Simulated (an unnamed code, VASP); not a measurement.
# GeSe: VASP beside the unnamed code

```
Ge Se
1.0
     0.00000    2.81089    2.81089
     2.81089    0.00000    2.81089
     2.81089    2.81089    0.00000
Ge Se
1 1
Direct
  0.00000 0.00000 0.00000
  0.50000 0.50000 0.50000
```

Alike in both runs: task single point; functional PBEsol; k mesh 6 × 6 × 6; no spin polarisation.

|  | VASP | unnamed code |
| --- | --- | --- |
| version | VASP 6.6.1 | unnamed code |
| potentials or method | VASP PAW PBE potentials, release 64 (Ge_d, Se) | plane waves |
| plane-wave cutoff (eV) | 520 | 420 |
| occupations | methfessel-paxton of order 1, width 0.0265 eV | cold, width 0.05 eV |
| valence electrons in the cell | 20 | 30 |

The unnamed code gave:

```
gap on the k mesh at the Fermi level (eV) : 0.19
pressure (GPa)                            : -2.3
```

Task: Which values does VASP return?

Result: gap on the k mesh at the Fermi level (eV): 0.19; pressure (GPa): -2.1.

The two sets of potentials don't hold the same shells in valence.

Caveats: the PAW data sets were made with another functional, which shifts forces and pressure a little (VASP). A k mesh can miss the band edges.

How long it took:

|  | VASP | unnamed code |
| --- | --- | --- |
| wall time | not given | 1.3 s |
| run on | 1 core | 4 threads |
| processor | Intel Xeon Platinum 8488C (Sapphire Rapids) | not recorded |
| launch command | `mpirun -np 1 vasp_std > vasp.out` | `dft run input.yaml --threads 4 --pin off --max-ram 3686MiB --backend cpu --events-out ev --progress --plain --runs-dir out` |

Each run was timed once on a shared host, so it is rough. A time includes anything else that the run computed. The unnamed code was a development build. These times show the scale of the cost.
